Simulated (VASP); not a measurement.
GaSb (wurtzite): a PBE single-point calculation in VASP

INCAR

```
LWAVE = .FALSE.
SIGMA = 0.02
NELM = 120
LASPH = .TRUE.
GGA = PE
LCHARG = .FALSE.
PREC = Accurate
NSW = 0
NBANDS = 26
EDIFF = 1E-7
LREAL = .FALSE.
ISMEAR = -1
IBRION = -1
ENCUT = 520
ISIF = 2
```

KPOINTS

```
KPOINTS created by Atomic Simulation Environment
0
Gamma
12 12 4
0 0 0
```

KPOINTS_OPT

```
special points
6
Reciprocal
0.0000000000 0.0000000000 0.0000000000 1
0.5000000000 0.0000000000 0.0000000000 1
0.3333333333 0.3333333333 0.0000000000 1
0.0000000000 0.0000000000 0.5000000000 1
0.5000000000 0.0000000000 0.5000000000 1
0.3333333333 0.3333333333 0.5000000000 1
```

POSCAR

```
Ga Sb
 1.0000000000000000
     4.3236388224167266    0.0000000000284709   -0.0000000000000000
    -2.1618194112330200    3.7443810569872853    0.0000000000000000
    -0.0000000000000000    0.0000000000000000    7.1199592509528520
 Ga  Sb
   2   2
Cartesian
 -0.0000000000164379  2.4962540380010143  0.0032049626821886
  2.1618194112001445  1.2481270190147424  3.5631845881586139
 -0.0000000000164379  2.4962540380010143  2.6667797564251305
  2.1618194112001445  1.2481270190147424  6.2267593819015579
```

VASP ran with the recommended PBE PAW datasets (36 valence electrons in the cell).

Command

```
mpirun -np 1 vasp_std
```

From OUTCAR

```
k-points           NKPTS =     57   k-points in BZ     NKDIM =     57   number of bands    NBANDS=     26

   NELECT =      36.0000    total number of electrons

   dimension x,y,z NGX =    32 NGY =   32 NGZ =   54
   dimension x,y,z NGXF=    64 NGYF=   64 NGZF=  108

  energy-cutoff  :      520.00
  volume of cell :      115.27
      direct lattice vectors                 reciprocal lattice vectors
     4.323638822  0.000000000  0.000000000     0.231286664  0.133533418  0.000000000
    -2.161819411  3.744381057  0.000000000    -0.000000000  0.267066836  0.000000000
     0.000000000  0.000000000  7.119959251     0.000000000  0.000000000  0.140450242

 k-points in reciprocal lattice and weights: KPOINTS created by Atomic Simulation Env
   0.00000000  0.00000000  0.00000000       0.002
   0.08333333  0.00000000  0.00000000       0.010
   0.16666667  0.00000000  0.00000000       0.010
   0.25000000  0.00000000  0.00000000       0.010
   0.33333333  0.00000000  0.00000000       0.010
   0.41666667  0.00000000  0.00000000       0.010
   0.50000000  0.00000000  0.00000000       0.005
   0.08333333  0.08333333  0.00000000       0.010
   ...

 E-fermi :   4.9163

 k-point     1 :       0.0000    0.0000    0.0000
  band No.  band energies     occupation
      1     -10.2529      2.00000
      2     -10.2263      2.00000
      3     -10.2250      2.00000
      4     -10.2250      2.00000
      5     -10.2175      2.00000
      6     -10.2175      2.00000
      7     -10.1803      2.00000
      8     -10.1803      2.00000
      9     -10.1759      2.00000
     10     -10.1759      2.00000
     11      -6.6370      2.00000
     12      -5.0406      2.00000
     13      -1.5335      2.00000
     14       3.6343      2.00000
     15       3.6343      2.00000
     16       4.6966      1.99997
     17       4.8997      1.39333
     18       4.9035      1.30942
     19       4.9035      1.30939
     20       5.0168      0.01307
     21       7.4234      0.00000
     22       7.4234      0.00000
     23       7.7964      0.00000
     24       9.2564      0.00000
     25       9.2564      0.00000
     26      10.4644      0.00000

 k-point     2 :       0.0833    0.0000    0.0000
  band No.  band energies     occupation
      1     -10.2542      2.00000
      2     -10.2272      2.00000
      3     -10.2254      2.00000
      4     -10.2242      2.00000
      5     -10.2165      2.00000
      6     -10.2164      2.00000
      7     -10.1807      2.00000
      8     -10.1804      2.00000
      9     -10.1763      2.00000
     10     -10.1757      2.00000
     11      -6.5736      2.00000
     12      -4.9841      2.00000
     13      -1.5172      2.00000
     14       2.9454      2.00000
     15       3.4945      2.00000
     16       3.7372      2.00000
     17       4.6170      2.00000
     18       4.7930      1.99581
     19       5.6226      0.00000
     20       5.8053      0.00000
     21       7.3964      0.00000
     22       7.5909      0.00000
     23       7.9893      0.00000
     24       9.2362      0.00000
     25       9.5184      0.00000
     26      10.8496      0.00000

 k-point     3 :       0.1667    0.0000    0.0000
  band No.  band energies     occupation
      1     -10.2575      2.00000
      2     -10.2326      2.00000
      3     -10.2233      2.00000
      4     -10.2221      2.00000
      5     -10.2139      2.00000
      6     -10.2135      2.00000
      7     -10.1817      2.00000
      8     -10.1803      2.00000
      9     -10.1775      2.00000
     10     -10.1753      2.00000
     11      -6.3865      2.00000
     12      -4.8209      2.00000
     13      -1.4954      2.00000
     14       1.9670      2.00000
     15       2.5352      2.00000
     16       3.1728      2.00000
     17       4.2980      2.00000
     18       4.5153      2.00000
     19       6.0108      0.00000
     20       6.4261      0.00000
     21       7.7745      0.00000
     22       7.9854      0.00000
     23       8.1986      0.00000
     24       9.6642      0.00000
     25      10.2046      0.00000
     26      10.3142      0.00000

 k-point     4 :       0.2500    0.0000    0.0000
  band No.  band energies     occupation
      1     -10.2617      2.00000
      2     -10.2400      2.00000
      3     -10.2206      2.00000
      4     -10.2195      2.00000
      5     -10.2106      2.00000
      6     -10.2098      2.00000
      7     -10.1832      2.00000
      8     -10.1799      2.00000
      9     -10.1790      2.00000
     10     -10.1746      2.00000
     11      -6.0864      2.00000
     12      -4.5768      2.00000
     13      -1.5535      2.00000
     14       1.2170      2.00000
     15       1.3956      2.00000
     16       2.8205      2.00000
     17       3.8105      2.00000
     18       4.1894      2.00000
     19       5.9812      0.00000
     20       6.6195      0.00000
     21       8.1896      0.00000
     22       8.3519      0.00000
     23       8.4865      0.00000
     24      10.1814      0.00000
     25      10.7391      0.00000
     26      11.1437      0.00000

 k-point     5 :       0.3333    0.0000    0.0000
  band No.  band energies     occupation
      1     -10.2656      2.00000
      2     -10.2474      2.00000
      3     -10.2180      2.00000
      4     -10.2172      2.00000
      5     -10.2073      2.00000
      6     -10.2063      2.00000
      7     -10.1847      2.00000
      8     -10.1803      2.00000
      9     -10.1790      2.00000
     10     -10.1739      2.00000
     11      -5.6994      2.00000
     12      -4.3204      2.00000
     13      -1.7574      2.00000
     14       0.3426      2.00000
     15       0.9214      2.00000
     16       2.5283      2.00000
     17       3.2593      2.00000
     18       3.9097      2.00000
     19       5.8533      0.00000
     20       6.6167      0.00000
     21       8.2713      0.00000
     22       8.5239      0.00000
     23       8.6649      0.00000
     24      10.9726      0.00000
     25      11.1832      0.00000
     26      11.4202      0.00000

 k-point     6 :       0.4167    0.0000    0.0000
  band No.  band energies     occupation
      1     -10.2681      2.00000
      2     -10.2530      2.00000
      3     -10.2162      2.00000
      4     -10.2157      2.00000
      5     -10.2051      2.00000
      6     -10.2038      2.00000
      7     -10.1859      2.00000
      8     -10.1812      2.00000
      9     -10.1781      2.00000
     10     -10.1733      2.00000
     11      -5.2939      2.00000
     12      -4.1899      2.00000
     13      -1.9349      2.00000
     14      -0.4721      2.00000
     15       0.9452      2.00000
     16       2.3400      2.00000
     17       2.7770      2.00000
     18       3.7268      2.00000
     19       5.7405      0.00000
     20       6.5568      0.00000
     21       8.2863      0.00000
     22       8.5590      0.00000
     23       8.9110      0.00000
     24      10.4463      0.00000
     25      11.4924      0.00000
     26      12.4645      0.00000

 k-point     7 :       0.5000    0.0000    0.0000
  band No.  band energies     occupation
      1     -10.2690      2.00000
      2     -10.2550      2.00000
      3     -10.2156      2.00000
      4     -10.2152      2.00000
      5     -10.2043      2.00000
      6     -10.2028      2.00000
      7     -10.1864      2.00000
      8     -10.1815      2.00000
      9     -10.1777      2.00000
     10     -10.1730      2.00000
     11      -5.0782      2.00000
     12      -4.2080      2.00000
     13      -1.9402      2.00000
     14      -0.8376      2.00000
     15       1.0211      2.00000
     16       2.2753      2.00000
     17       2.5635      2.00000
     18       3.6636      2.00000
     19       5.6965      0.00000
     20       6.5275      0.00000
     21       8.2609      0.00000
     22       8.5588      0.00000
     23       9.1994      0.00000
     24      10.0202      0.00000
     25      11.7936      0.00000
     26      12.1285      0.00000

 k-point     8 :       0.0833    0.0833    0.0000
  band No.  band energies     occupation
      1     -10.2564      2.00000
      2     -10.2309      2.00000
      3     -10.2239      2.00000
      4     -10.2227      2.00000
      5     -10.2147      2.00000
      6     -10.2144      2.00000
      7     -10.1813      2.00000
      8     -10.1806      2.00000
      9     -10.1770      2.00000
     10     -10.1755      2.00000
     11      -6.4483      2.00000
     12      -4.8740      2.00000
     13      -1.4976      2.00000
     14       2.2492      2.00000
     15       2.8487      2.00000
     16       3.2166      2.00000
     17       4.4228      2.00000
     18       4.5355      2.00000
     19       6.2138      0.00000
     20       6.2264      0.00000
     21       7.3817      0.00000
     22       7.9821      0.00000
     23       8.2972      0.00000
     24       9.1821      0.00000
     25      10.1439      0.00000
     26      10.5668      0.00000

 ...

  Total        1.4052459      1.4052459      1.4982939     -0.0000000      0.0000000      0.0000000
  in kB       19.5324150     19.5324150     20.8257495     -0.0000000      0.0000000      0.0000000
  external PRESSURE =      19.9635265 kB  Pullay stress =       0.0000000 kB

 POSITION                                       TOTAL-FORCE (eV/Angst)
 -----------------------------------------------------------------------------------
     -0.00000      2.49625      0.00320        -0.000000      0.000000      0.004523
      2.16182      1.24813      3.56318         0.000000     -0.000000      0.004523
     -0.00000      2.49625      2.66678         0.000000     -0.000000     -0.004523
      2.16182      1.24813      6.22676         0.000000     -0.000000     -0.004523
 -----------------------------------------------------------------------------------
    total drift:                               -0.000000     -0.000000      0.002389

  FREE ENERGIE OF THE ION-ELECTRON SYSTEM (eV)
  ---------------------------------------------------
  free  energy   TOTEN  =       -14.6660431237 eV

  energy  without entropy=      -14.6659019754  energy(sigma->0) =      -14.66597255
```

```yaml
gap_between_bands_v_and_c: 0.00 eV
least_direct_gap: 0.00 eV
pressure: 2.0 GPa
```

Band v is the last that the valence electrons fill when counted band by band, and c is the next.

The run took about 2.7 min on one core of a shared host (Intel Xeon Platinum 8488C) and held 0.38 GiB at most.
